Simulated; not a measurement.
Relaxing vanadium (simple cubic)

All numbers below come from DFT, BLYP, plane waves (420 eV) with PAW, scalar-relativistic. The PAW files were generated under PBE, with cores re-solved for the functional.

k-point mesh 13×13×13, Fermi-Dirac smearing 0.1 eV, no spin polarisation. Cell and atoms relax.

Starting structure:

```xyz
1
Lattice="2.4625 0.0000 0.0000 0.0000 2.4625 0.0000 0.0000 0.0000 2.4625" Properties=species:S:1:pos:R:3 pbc="T T T"
V     0.0000    0.0000    0.0000
```

Problem. The pressure at the start is 2.2 GPa. By how much does the volume change?

Solution. From 14.93 to 15.19 Å³ per atom, 1.7 %. The final cell has a = 2.476 Å.

Problem. How much energy does the relaxation gain?

Solution. 1.7 meV per atom.

Cost: the BLYP relaxation behind this took 2 s (wall time) on 2 threads of Arm Neoverse V2. The host was shared, and the program was a development build.
